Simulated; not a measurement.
**Relaxing aluminium (omega (AlB2-type))**

The calculation used DFT, PBEsol, plane waves (420 eV) with PAW, scalar-relativistic. The PAW files were generated under PBE, with cores re-solved for the functional.

k-point mesh 8×8×11, Fermi-Dirac smearing 0.1 eV, no spin polarisation. Cell and atoms relax.

Starting structure:

```yaml
crystal:
  lattice:
    - [4.5439481664, 0.0, 0.0]
    - [-2.2719740832, 3.9351745456, 0.0]
    - [0.0, 0.0, 2.785440226]
  atoms:
    - { symbol: Al, position: [0.0, 0.0, 0.0] }
    - { symbol: Al, position: [0.3333333333, 0.6666666667, 0.5] }
    - { symbol: Al, position: [0.6666666667, 0.3333333333, 0.5] }
hamiltonian:
  xc: pbesol
  pseudopotentials:
    kind: paw
    paw:
      Al: "pseudopotentials/Al.paw"
basis:
  ecutwfc: 420
  fft_grid_basis: typed
kpoints:
  mp_grid: { grid: [8, 8, 11], shift: [0, 0, 0] }
magnetization:
  spin_polarized: false
scf:
  occupations: { method: fermi_dirac, width: 0.1 }
relax:
  max_steps: 60
  f_tol: 0.01
  cell: {}
output:
  write_density: true
  write_potential: true
  elf: true
  volumetric_format: npy
```

Question: The pressure at the start is 1.1 GPa. By how much does the volume change?

Answer: From 16.60 to 16.84 Å³ per atom, 1.4 %. The final cell has a = 4.554 Å, c = 2.813 Å (c/a = 0.618).

Question: How much energy does the relaxation gain?

Answer: 0.9 meV per atom.

Path of the relaxation (the plane waves are chosen anew near the end, which can shift the energy a little):

| step | E − E(final) (meV/atom) | V (Å³/atom) | P (GPa) | max force (eV/Å) |
| --- | --- | --- | --- | --- |
| 0 | 0.91 | 16.602 | 1.06 | 0.000 |
| 1 | 0.14 | 16.872 | -0.12 | 0.000 |
| 2 | 0.11 | 16.850 | -0.03 | 0.000 |
| 3 | 0.09 | 16.841 | 0.02 | 0.000 |
| 4 | 0.00 | 16.841 | 0.03 | 0.000 |

Cost: the PBEsol relaxation behind this (3 atoms in its input) took 3.9 s of wall time on 2 threads (processor not recorded). The program was a development build.
